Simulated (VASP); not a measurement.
# CsI (Fm-3m) in VASP: notebook

Runs on CsI. Level: PBE. Tasks: single point.

All numbers are computed with VASP 6.6.1; they aren't measurements. Logs are shortened: lines on timing, memory, paths and dates and some standing lists are left out, and cuts for length are marked.

## Step 1: The structure

The structure is cubic, space group Fm-3m (No. 225). Conventional cell: a = 7.855 Å, b = 7.855 Å, c = 7.855 Å, α = 90.00°, β = 90.00°, γ = 90.00°. Around Cs (site symmetry m-3m) lie 6 I at 3.93 Å. I (site symmetry m-3m) has 6 Cs at 3.93 Å as nearest neighbours.

The cell comes from a database or a generator and needn't be the stable form of this composition.

## Step 2: Single point, PBE

File INCAR:

```
SYSTEM = CsI
  PREC = Accurate
  ENCUT = 520
  EDIFF = 1E-6
  ISMEAR = -1
  SIGMA = 0.02
  LREAL = .FALSE.
  LASPH = .TRUE.
  NELM = 100
  ALGO = Fast
  ISIF = 2
  LWAVE = .FALSE.
  LCHARG = .TRUE.
  GGA = PE
  LELF = .TRUE.
  LVHAR = .TRUE.
  NBANDS = 15
```

File KPOINTS:

```
Automatic mesh
0
G
  7 7 7
  0 0 0
```

File POSCAR:

```
CsI
1.0
    0.0000000000      3.9273071557      3.9273071557
    3.9273071557      0.0000000000      3.9273071557
    3.9273071557      3.9273071557      0.0000000000
Cs I
1 1
Direct
    0.0000000000      0.0000000000      0.0000000000
    0.5000000000      0.5000000000      0.5000000000
```

Potentials or basis: VASP PAW PBE potentials, release 64 (Cs_sv, I).

Launch:

```sh
$ cat potpaw_PBE.64/Cs_sv/POTCAR potpaw_PBE.64/I/POTCAR > POTCAR
$ mpirun -np 1 vasp_std > vasp.out
```

OUTCAR:

```text
SYSTEM = CsI
   PREC = Accurate
   ENCUT = 520
   EDIFF = 1E-6
   ISMEAR = -1
   LREAL = .FALSE.
   LASPH = .TRUE.
   NELM = 100
   ISIF = 2
   GGA = PE

 ion  position               nearest neighbor table
   1  0.000  0.000  0.000-
   2  0.500  0.500  0.500-

  LATTYP: Found a face centered cubic cell.
 ALAT       =     7.8546143114

  Lattice vectors:

 A1 = (   0.0000000000,   3.9273071557,   3.9273071557)
 A2 = (   3.9273071557,   0.0000000000,   3.9273071557)
 A3 = (   3.9273071557,   3.9273071557,   0.0000000000)

Analysis of symmetry for initial positions (statically):
=====================================================================
 Subroutine PRICEL returns:
 Original cell was already a primitive cell.

 Routine SETGRP: Setting up the symmetry group for a
 face centered cubic supercell.

 Subroutine GETGRP returns: Found 48 space group operations
 (whereof 48 operations were pure point group operations)
 out of a pool of 48 trial point group operations.

The static configuration has the point symmetry O_h .

Analysis of symmetry for dynamics (positions and initial velocities):
=====================================================================
 Subroutine PRICEL returns:
 Original cell was already a primitive cell.

 Routine SETGRP: Setting up the symmetry group for a
 face centered cubic supercell.

 Subroutine GETGRP returns: Found 48 space group operations
 (whereof 48 operations were pure point group operations)
 out of a pool of 48 trial point group operations.

The dynamic configuration has the point symmetry O_h .

 Subroutine INISYM returns: Found 48 space group operations
 (whereof 48 operations are pure point group operations),
 and found     1 'primitive' translations

----------------------------------------------------------------------------------------

                                     Primitive cell

  volume of cell :     121.1475

  direct lattice vectors                    reciprocal lattice vectors
     0.000000000  3.927307156  3.927307156    -0.127313699  0.127313699  0.127313699
     3.927307156  0.000000000  3.927307156     0.127313699 -0.127313699  0.127313699
     3.927307156  3.927307156  0.000000000     0.127313699  0.127313699 -0.127313699

  length of vectors
     5.554051043  5.554051043  5.554051043     0.220513795  0.220513795  0.220513795

  position of ions in fractional coordinates (direct lattice)
     0.000000000  0.000000000  0.000000000
     0.500000000  0.500000000  0.500000000

  ion indices of the primitive-cell ions
   primitive index   ion index
                 1           1
                 2           2

----------------------------------------------------------------------------------------

 KPOINTS: Automatic mesh

Automatic generation of k-mesh.
 Grid dimensions read from file:
 generate k-points for:    7    7    7

 Generating k-lattice:

  Cartesian coordinates                     Fractional coordinates (reciprocal lattice)
    -0.018187671  0.018187671  0.018187671     0.142857143  0.000000000  0.000000000
     0.018187671 -0.018187671  0.018187671     0.000000000  0.142857143  0.000000000
     0.018187671  0.018187671 -0.018187671     0.000000000  0.000000000  0.142857143

  Length of vectors
     0.031501971  0.031501971  0.031501971

  Shift w.r.t. Gamma in fractional coordinates (k-lattice)
     0.000000000  0.000000000  0.000000000

 Subroutine IBZKPT returns following result:
 ===========================================

 Found     20 irreducible k-points:

 Following reciprocal coordinates:
            Coordinates               Weight
  0.000000  0.000000  0.000000      1.000000
  0.142857  0.000000  0.000000      8.000000
  0.285714  0.000000  0.000000      8.000000
  0.428571  0.000000  0.000000      8.000000
  0.142857  0.142857  0.000000      6.000000
  0.285714  0.142857  0.000000     24.000000
[... 12 lines left out ...]
 -0.428571  0.428571  0.142857     24.000000
 -0.285714  0.428571  0.142857     24.000000
   k-points           NKPTS =     20   k-points in BZ     NKDIM =     20   number of bands    NBANDS=     15
   number of dos      NEDOS =    301   number of ions     NIONS =      2
   total plane-waves  NPLWV =  74088
   dimension x,y,z NGX =    42 NGY =   42 NGZ =   42
   dimension x,y,z NGXF=    84 NGYF=   84 NGZF=   84
   ions per type =               1   1
   NGX,Y,Z   is equivalent  to a cutoff of  12.57, 12.57, 12.57 a.u.
   NGXF,Y,Z  is equivalent  to a cutoff of  25.14, 25.14, 25.14 a.u.
 SYSTEM =  CsI
   PREC   = accura    normal or accurate (medium, high low for compatibility)
   ISTART =      0    job   : 0-new  1-cont  2-samecut
   ICHARG =      2    charge: 1-file 2-atom 10-const
   ISPIN  =      1    spin polarized calculation?
   LNONCOLLINEAR =      F non collinear calculations
   LSORBIT =      F    spin-orbit coupling
   LASPH  =      T    aspherical Exc in radial PAW
   ENCUT  =  520.0 eV  38.22 Ry    6.18 a.u.  10.33 10.33 10.33*2*pi/ulx,y,z
   NELM   =    100;   NELMIN=  2; NELMDL= -5     # of ELM steps
   EDIFF  = 0.1E-05   stopping-criterion for ELM
   LREAL  =      F    real-space projection
   EDIFFG = 0.1E-04   stopping-criterion for IOM
   NSW    =      0    number of steps for IOM
   IBRION =     -1    ionic relax: 0-MD 1-quasi-New 2-CG
   NFREE  =      0    steps in history (QN), initial steepest desc. (CG)
   ISIF   =      2    stress and relaxation
   ISYM   =      2    0-nonsym 1-usesym 2-fastsym
   POTIM  = 0.5000    time-step for ionic-motion
   TEBEG  =    0.0;   TEEND  =   0.0 temperature during run
   PSTRESS=    0.0 pullay stress
   NELECT =      16.0000    total number of electrons
   NUPDOWN=      -1.0000    fix difference up-down
   EMIN   =  10.00;   EMAX   =-10.00  energy-range for DOS
   EFERMI =   0.00;   METHOD = LEGACY
   ISMEAR =    -1;   SIGMA  =   0.02  broadening in eV -4-tet -1-fermi 0-gaus
   EFERMI_NEDOS =   21; number of points for ismear=-14 and -15
   IALGO  =     68    algorithm
   IMIX   =      4    mixing-type and parameters
     AMIX     =   0.40;   BMIX     =  1.00
     AMIX_MAG =   1.60;   BMIX_MAG =  1.00
  volume/ion in A,a.u.               =      60.57       408.77
  Fermi-wavevector in a.u.,A,eV,Ry     =   0.833700  1.575465  9.456814  0.695056
  Thomas-Fermi vector in A             =   1.946968
   LORBIT       =      0    0 simple, 1 ext, 2 COOP (PROOUT), +10 PAW based schemes
   GGA     = PE    functional components
   LHFCALC =     F    Hartree Fock is set to
   AEXX    =    0.0000 exact exchange contribution
   IVDW    =     0    specifies the selected vdW correction
   LEPSILON=     F    determine dielectric tensor
   LRPA    =     F    only Hartree local field effects (RPA)
 non-spin polarized calculation
 RMM-DIIS sequential band-by-band and
  energy-cutoff  :      520.00
  volume of cell :      121.15
 maximum number of plane-waves:      3287
 NGX is ok and might be reduce to    42
   NGX = 21   NGY = 21   NGZ = 21

 number of electron      15.9999999 magnetization

 Free energy of the ion-electron system (eV)
  ---------------------------------------------------
  ext. energy  EPLUGINS =         0.00000000
  ---------------------------------------------------
  free energy    TOTEN  =        -5.50758242 eV

  energy without entropy =       -5.50758242  energy(sigma->0) =       -5.50758242

 E-fermi :  -0.3725     XC(G=0):  -6.6606

 val. band max:       -0.8265129374   @ k =   0.0000   0.0000   0.0000
 cond. band min:       3.0343712844   @ k =   0.0000   0.0000   0.0000
 fundamental gap:      3.8608842218
 Fermi energy:        -0.3725440338

 k-point     1 :       0.0000    0.0000    0.0000
  band No.  band energies     occupation
      1     -20.8216      2.00000
      2     -11.0005      2.00000
      3      -7.6161      2.00000
      4      -7.6161      2.00000
      5      -7.6161      2.00000
      6      -0.8265      2.00000
      7      -0.8265      2.00000
      8      -0.8265      2.00000
      9       3.0344      0.00000
     10       4.8394      0.00000
     11       4.8394      0.00000
     12       4.8394      0.00000
     13       5.3782      0.00000
     14       5.3782      0.00000
     15       7.9788      0.00000

 k-point     2 :       0.1429    0.0000    0.0000
  band No.  band energies     occupation
      1     -20.8204      2.00000
      2     -11.0072      2.00000
      3      -7.6168      2.00000
      4      -7.6168      2.00000
      5      -7.6090      2.00000
      6      -0.9998      2.00000
      7      -0.8904      2.00000
      8      -0.8904      2.00000
      9       3.4218      0.00000
     10       4.8101      0.00000
     11       5.0247      0.00000
     12       5.0247      0.00000
     13       5.6430      0.00000
     14       5.6430      0.00000
     15       8.5078      0.00000

 k-point     3 :       0.2857    0.0000    0.0000
  band No.  band energies     occupation
      1     -20.8175      2.00000
      2     -11.0220      2.00000
      3      -7.6183      2.00000
      4      -7.6183      2.00000
      5      -7.5933      2.00000
      6      -1.3243      2.00000
      7      -1.0252      2.00000
      8      -1.0252      2.00000
      9       4.2830      0.00000
     10       4.9445      0.00000
     11       5.5524      0.00000
     12       5.5524      0.00000
     13       6.3520      0.00000
     14       6.3520      0.00000
     15       8.6585      0.00000

 k-point     4 :       0.4286    0.0000    0.0000
  band No.  band energies     occupation
      1     -20.8153      2.00000
      2     -11.0338      2.00000
      3      -7.6194      2.00000
      4      -7.6194      2.00000
      5      -7.5807      2.00000
      6      -1.5428      2.00000
      7      -1.1257      2.00000
      8      -1.1257      2.00000
      9       4.9073      0.00000
     10       5.3894      0.00000
     11       6.2845      0.00000
     12       6.2845      0.00000
     13       7.1897      0.00000
     14       7.1898      0.00000
     15       7.9159      0.00000
[... 235 lines left out ...]
 k-point    18 :      -0.4286    0.2857    0.1429
  band No.  band energies     occupation
      1     -20.8140      2.00000
      2     -11.0085      2.00000
      3      -7.6816      2.00000
      4      -7.6643      2.00000
      5      -7.6019      2.00000
      6      -1.3602      2.00000
      7      -1.1109      2.00000
      8      -1.0396      2.00000
      9       4.7359      0.00000
     10       5.1558      0.00000
     11       5.9644      0.00000
     12       6.5062      0.00000
     13       6.7967      0.00000
     14       7.3396      0.00000
     15       7.7919      0.00000

 k-point    19 :      -0.4286    0.4286    0.1429
  band No.  band energies     occupation
      1     -20.8134      2.00000
      2     -10.9878      2.00000
      3      -7.7265      2.00000
      4      -7.6883      2.00000
      5      -7.6276      2.00000
      6      -1.1834      2.00000
      7      -1.0763      2.00000
      8      -0.9747      2.00000
      9       4.1291      0.00000
     10       5.2600      0.00000
     11       5.9996      0.00000
     12       6.4282      0.00000
     13       6.6560      0.00000
     14       7.2809      0.00000
     15       7.9735      0.00000

 k-point    20 :      -0.2857    0.4286    0.1429
  band No.  band energies     occupation
      1     -20.8132      2.00000
      2     -10.9935      2.00000
      3      -7.7248      2.00000
      4      -7.6926      2.00000
      5      -7.6050      2.00000
      6      -1.2464      2.00000
      7      -1.0622      2.00000
      8      -1.0513      2.00000
      9       4.6423      0.00000
     10       5.2059      0.00000
     11       5.8911      0.00000
     12       5.9663      0.00000
     13       7.1698      0.00000
     14       7.4322      0.00000
     15       8.3016      0.00000

------------------------ aborting loop because EDIFF is reached ----------------------------------------

  FORCE on cell =-STRESS in cart. coord.  units (eV):
  Direction    XX          YY          ZZ          XY          YZ          ZX
  --------------------------------------------------------------------------------------
  -------------------------------------------------------------------------------------
  Total        0.0163681      0.0163681      0.0163681      0.0000000      0.0000000      0.0000000
  in kB        0.2164686      0.2164686      0.2164686      0.0000000      0.0000000      0.0000000
  external PRESSURE =       0.2164686 kB  Pullay stress =       0.0000000 kB

 VOLUME and BASIS-vectors are now :
 -----------------------------------------------------------------------------
  energy-cutoff  :      520.00
  volume of cell :      121.15
      direct lattice vectors                 reciprocal lattice vectors
     0.000000000  3.927307156  3.927307156    -0.127313699  0.127313699  0.127313699
     3.927307156  0.000000000  3.927307156     0.127313699 -0.127313699  0.127313699
     3.927307156  3.927307156  0.000000000     0.127313699  0.127313699 -0.127313699

 POSITION                                       TOTAL-FORCE (eV/Angst)
 -----------------------------------------------------------------------------------
      0.00000      0.00000      0.00000         0.000000      0.000000      0.000000
      3.92731      3.92731      3.92731        -0.000000     -0.000000     -0.000000
 -----------------------------------------------------------------------------------
    total drift:                               -0.000000     -0.000000     -0.000000

  FREE ENERGIE OF THE ION-ELECTRON SYSTEM (eV)
  ---------------------------------------------------
  free  energy   TOTEN  =        -5.5075824233 eV

  energy  without entropy=       -5.5075824233  energy(sigma->0) =       -5.50758242
```

Run time: 28 s. Hardware: 1 thread of Intel Xeon Platinum 8488C (Sapphire Rapids), shared host; peak memory 0.25 GiB.

What came out:

```
Free energy            : -5.5076 eV
Pressure               : 0.0 GPa
Band gap on the k mesh : 3.86 eV, direct
```

Caveat: spin-orbit coupling is left out, which moves the levels of the heavy elements; an odd mesh through Γ misses points on the zone boundary, where band edges often lie.

## Step 3: Single point, PBE, non-collinear spin, zero start, spin-orbit coupling

File INCAR:

```
SYSTEM = CsI
PREC = Accurate
ENCUT = 520
EDIFF = 1E-6
ISMEAR = -1
SIGMA = 0.02
LREAL = .FALSE.
LASPH = .TRUE.
NELM = 150
ALGO = Normal
ISIF = 2
LWAVE = .FALSE.
LCHARG = .FALSE.
MAGMOM = 0 0 0 0 0 0
LORBIT = 11
LSORBIT = .TRUE.
GGA_COMPAT = .FALSE.
LORBMOM = .TRUE.
GGA = PE
NBANDS = 28
```

File KPOINTS:

```
regular mesh
0
G
  7 7 7
  0 0 0
```

POSCAR is that of step 2.

Potentials or basis: VASP PAW PBE potentials, release 64 (Cs_sv, I).

Launch:

```sh
$ cat potpaw_PBE.64/Cs_sv/POTCAR potpaw_PBE.64/I/POTCAR > POTCAR
$ mpirun -np 1 vasp_ncl > vasp.out
```

OUTCAR:

```text
SYSTEM = CsI
   PREC = Accurate
   ENCUT = 520
   EDIFF = 1E-6
   ISMEAR = -1
   LREAL = .FALSE.
   LASPH = .TRUE.
   NELM = 150
   ISIF = 2
   LORBIT = 11
   LSORBIT = .TRUE.
   GGA = PE

 ion  position               nearest neighbor table
   1  0.000  0.000  0.000-
   2  0.500  0.500  0.500-

  LATTYP: Found a face centered cubic cell.
 ALAT       =     7.8546143114

  Lattice vectors:

 A1 = (   0.0000000000,   3.9273071557,   3.9273071557)
 A2 = (   3.9273071557,   0.0000000000,   3.9273071557)
 A3 = (   3.9273071557,   3.9273071557,   0.0000000000)

Analysis of symmetry for initial positions (statically):
[... 908 lines left out ...]
     0.0000000     0.0000000     0.0000000     0.0000000     0.0000000     0.0000000     0.0000000
     0.0000000     0.0000000     0.0000000     0.0000000     0.0000000     0.0000000     0.0000000
     0.0000000     0.0000000     0.0000000     0.0000000     0.0000000     0.0000000     0.0000000
     0.0000000     0.0000000     0.0000000     0.0000000     0.0000000     0.0000000     0.0000000
     0.0000000     0.0000000     0.0000000     0.0000000     0.0000000     0.0000000     0.0000000
     0.0000000     0.0000000     0.0000000     0.0000000     0.0000000     0.0000000     0.0000000
     0.0000000     0.0000000     0.0000000     0.0000000     0.0000000     0.0000000     0.0000000

 total charge

# of ion       s       p       d       tot
------------------------------------------
    1        1.835   4.706   0.024   6.565
    2        1.493   2.837   0.001   4.331
--------------------------------------------------
tot          3.328   7.543   0.025  10.896

 magnetization (x)

# of ion       s       p       d       tot
------------------------------------------
    1        0.000  -0.000   0.000  -0.000
    2        0.000   0.000   0.000   0.000
--------------------------------------------------
tot          0.000   0.000   0.000   0.000

 magnetization (y)

# of ion       s       p       d       tot
------------------------------------------
    1        0.000   0.000   0.000   0.000
    2        0.000  -0.000   0.000  -0.000
--------------------------------------------------
tot          0.000  -0.000   0.000  -0.000

 magnetization (z)

# of ion       s       p       d       tot
------------------------------------------
    1        0.000  -0.000   0.000   0.000
    2       -0.000  -0.000   0.000  -0.000
--------------------------------------------------
tot         -0.000  -0.000   0.000  -0.000
```

stdout:

```text
POSCAR found type information on POSCAR CsI
 POSCAR found :  2 types and       2 ions
 scaLAPACK will be used
 LDA part: xc-table for (Slater+PW92), standard interpolation
 POSCAR, INCAR and KPOINTS ok, starting setup
 FFT: planning ... GRIDC
 FFT: planning ... GRID_SOFT
 FFT: planning ... GRID
 WAVECAR not read
 entering main loop
```

Run time: 1.9 min. Hardware: 1 thread of Intel Xeon Platinum 8488C (Sapphire Rapids), shared host; peak memory 0.58 GiB.

What came out:

* Free energy: -5.7952 eV
* Pressure: 0.0 GPa
* Net moment: 0.00 μB per cell
* Valence electrons inside the program's atomic spheres: Cs 6.57; I 4.33

Moments on the atoms (μB; x, y, z):
```
Cs  0.00 0.00 0.00
I   0.00 0.00 0.00
```
